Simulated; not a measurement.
## 5 guesses for AlSi2N and where they end

Theory: DFT PBE, scalar-relativistic, plane waves, PAW. All cells share a 420 eV cutoff and Γ-centred k meshes spaced about 0.3 Å⁻¹ or finer (0.25 for metals, 2π included). No spin polarisation in the final relaxations.

Each guess was relaxed in cell and atoms at zero pressure, within the symmetry of its start. These are static total energies at zero pressure. Coordination counts Al or Si atoms around N (for each partner element, those within 1.25 times its shortest distance or 1.15 times the sum of covalent radii, where it is the nearest in units of that sum or under 1.3).

```
guess                            made from  start group  V start (Å³/atom)  end group  V end (Å³/atom)  coordination at the end  gap on mesh (eV)  E over the lowest end (meV/atom)
    1  a cell proposed by chemical analogy       Pmn2_1               13.4     Pmn2_1             15.0                      N 4                 0                                 0
    2  a cell proposed by chemical analogy          R3m               13.4          ?                ?                        ?                 ?                                 ?
    3  a cell proposed by chemical analogy         P3m1               13.4       P3m1             15.4                      N 4                 0                                96
    4  a cell proposed by chemical analogy         Pmm2               13.4       Pmm2             14.4                      N 4                 0                               148
    5  a cell proposed by chemical analogy         P3m1               13.4       P3m1             15.3                      N 4                 0                                50
```

Guess 2 as it starts:

```cif
data_structure
_symmetry_space_group_name_H-M 'P 1'
_symmetry_Int_Tables_number 1
_cell_length_a 5.8195
_cell_length_b 5.8195
_cell_length_c 5.8195
_cell_angle_alpha 33.558
_cell_angle_beta 33.558
_cell_angle_gamma 33.558
_cell_volume 53.64
loop_
_atom_site_label
_atom_site_type_symbol
_atom_site_fract_x
_atom_site_fract_y
_atom_site_fract_z
_atom_site_occupancy
Al1 Al 0.00000 0.00000 0.00000 1
Si1 Si 0.87500 0.87500 0.87500 1
Si2 Si 0.50000 0.50000 0.50000 1
N1 N 0.37500 0.37500 0.37500 1
```

Task: Fill in the missing row: what does this guess relax into, and where does it rank?

Result: It ends in space group R3m (No. 160), with a = 3.470 Å, c = 17.661 Å, 15.3 Å³/atom and no gap; its coordination is N 4. It lies 108 meV/atom over the lowest end, above guess 3 and below guess 4. Counting Al or Si atoms around N, this end and the lowest (guess 1) both have N 4. This end and the lowest (guess 1) both hold Si–Si nets.

```yaml
crystal:
  lattice:
    - [1.73485, 1.00162, 5.88701]
    - [-1.73485, 1.00162, 5.88701]
    - [0.00000, -2.00324, 5.88701]
  atoms:
    - { symbol: Al, position: [0.98554, 0.98554, 0.98554] }
    - { symbol: Si, position: [0.12539, 0.12539, 0.12539] }
    - { symbol: Si, position: [0.51777, 0.51777, 0.51777] }
    - { symbol: N, position: [0.62130, 0.62130, 0.62130] }
```

The zero of energy is the elements' standard structures at the same level (N₂ as a molecule); no fitted shifts are applied.

Task: Is the lowest end bound against the elements?

Result: Yes: its formation energy is −0.36 eV/atom. A negative formation energy is needed for stability but isn't enough: competing phases decide.

For metals, differences of a few meV/atom aren't resolved. Cells relaxed within their symmetry can be saddle points. A lower structure may well exist outside this small set. Some types were kept out of the candidates beforehand, so the set may lack a known form.

Time and hardware: 10 of the runs behind this (PBE cell relaxation; inputs of 4 to 8 atoms) took 45 s to 5.6 min of wall time each (median 2.1 min), on one thread of Intel Xeon at 2.5 GHz (Skylake/Cascade Lake). Launch command: `dft run input.yaml --threads 1 --pin off --max-ram 2560MiB --backend cpu --events-out ev --progress --plain --runs-dir out`. The hosts were shared, so the times are rough. The program was a development build.
